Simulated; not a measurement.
Is this Zr₃TiSi₈ structure stable?

It was reached by relaxing an invented guess, and it needn't be the stable form of this composition.

These are results of DFT PBE, scalar-relativistic, plane waves, PAW, not measurements. Cutoff 420 eV, Γ-centred 6×10×10 mesh (12-atom cell), Gaussian smearing of 0.10 eV, no spin polarisation.

```cif
data_structure
_symmetry_space_group_name_H-M 'Amm2'
_symmetry_Int_Tables_number 38
_cell_length_a 7.3040
_cell_length_b 3.6704
_cell_length_c 14.5198
_cell_angle_alpha 90.000
_cell_angle_beta 90.000
_cell_angle_gamma 90.000
_cell_volume 389.26
loop_
_atom_site_label
_atom_site_type_symbol
_atom_site_symmetry_multiplicity
_atom_site_Wyckoff_symbol
_atom_site_fract_x
_atom_site_fract_y
_atom_site_fract_z
_atom_site_occupancy
Zr1 Zr 4 c 0.24860 0.00000 0.39414 1
Zr2 Zr 2 b 0.50000 0.50000 0.10348 1
Ti1 Ti 2 a 0.00000 0.50000 0.10513 1
Si1 Si 2 a 0.00000 0.50000 0.44897 1
Si2 Si 2 b 0.50000 0.50000 0.44951 1
Si3 Si 4 c 0.24226 0.00000 0.05901 1
Si4 Si 4 c 0.24576 0.50000 0.24697 1
Si5 Si 2 a 0.00000 0.00000 0.24392 1
Si6 Si 2 b 0.50000 0.00000 0.24874 1
```

The zero of energy is the elements' standard structures at the same level; no fitted shifts are applied.

Question: These tests were run: energy against the elements; phonons at Γ. What do they show?

Answer:

| test | result |
| --- | --- |
| energy against the elements | −0.63 eV/atom |
| phonons at Γ | lowest optical mode 153 cm⁻¹ |

It fails none of these tests. Other phases of the system weren't compared here, so this isn't yet thermodynamic stability. Phonons away from Γ weren't computed.

The run for the phonons used a 6×10×10 k mesh and Fermi–Dirac smearing of 0.15 eV.

Wall times, where recorded: PBE single point (2 runs, 12 atoms), 20 to 84 s each; PBE cell relaxation (2 runs, 12 atoms), 2.1 to 5.5 min each; PBE phonon run, 60 min. They ran on 4 threads of AMD EPYC (Zen 3). Launch command: `dft run input.yaml --threads 4 --pin off --max-ram 8192MiB --backend cpu --events-out ev --progress --plain --runs-dir out`. The times give a sense of scale, and aren't a controlled comparison. The hosts were shared, and the program was a development build.
